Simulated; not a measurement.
Calculated coordination and ¹⁸¹Ta quadrupole coupling for Ta₃N₅ under strain

Cell: a refined structure from the COD, relaxed with PBE at fixed cell and then changed (z compressed by 3 %, ions relaxed).

```
Ta N
1.0
     1.94310   -5.10590    0.00000
     1.94310    5.10590    0.00000
     0.00000    0.00000    9.95453
Ta N
6 10
Direct
  0.80005 0.19995 0.75000
  0.19995 0.80005 0.25000
  0.86674 0.13326 0.06064
  0.13326 0.86674 0.56064
  0.13326 0.86674 0.93936
  0.86674 0.13326 0.43936
  0.23849 0.76151 0.75000
  0.76151 0.23849 0.25000
  0.95332 0.04668 0.62180
  0.04668 0.95332 0.12180
  0.04668 0.95332 0.37820
  0.95332 0.04668 0.87820
  0.68863 0.31137 0.57143
  0.31137 0.68863 0.07143
  0.31137 0.68863 0.42857
  0.68863 0.31137 0.92857
```

Atoms are numbered from 1 in the order listed; like atoms form one site, named after its first atom.

All values are calculated (DFT, PBE, plane waves and PAW, scalar-relativistic, 420 eV cutoff, Γ-centred 8×8×3 k-points, Fermi–Dirac smearing 0.02 eV), not measured.

Q(¹⁸¹Ta) = 3170 mb.

Question: Rank these Ta sites by |C_Q|, smallest first.
A. Ta3: 6 N at 1.94–2.24 Å
B. Ta1: 6 N at 2.02–2.11 Å

Answer: A (641 MHz, η = 0.11), B (780 MHz, η = 0.57).

Like point charges on the first shell alone (each adding as 1/d³) would put Ta3 above Ta1: the covalent part of each bond and the atoms beyond the first shell count as well.

Without spin–orbit coupling the gradients at and beside Ta can be off by some per cent, at some sites by more. With these PAW files V_zz is typically within 2 to 3 % of all-electron values, but misses above 10 % occur on Ta. At this changed cell the PBE pressure is 13 GPa.

The run behind this (16 atoms in its input) took 46 s on 4 threads of Arm Neoverse V2, with a peak memory of 1 GiB. Command: `dft run input.yaml --threads 4 --pin off --max-ram 8192MiB --backend cpu --events-out ev --progress --plain --runs-dir out`. The host was shared with other jobs. The program was a development build.
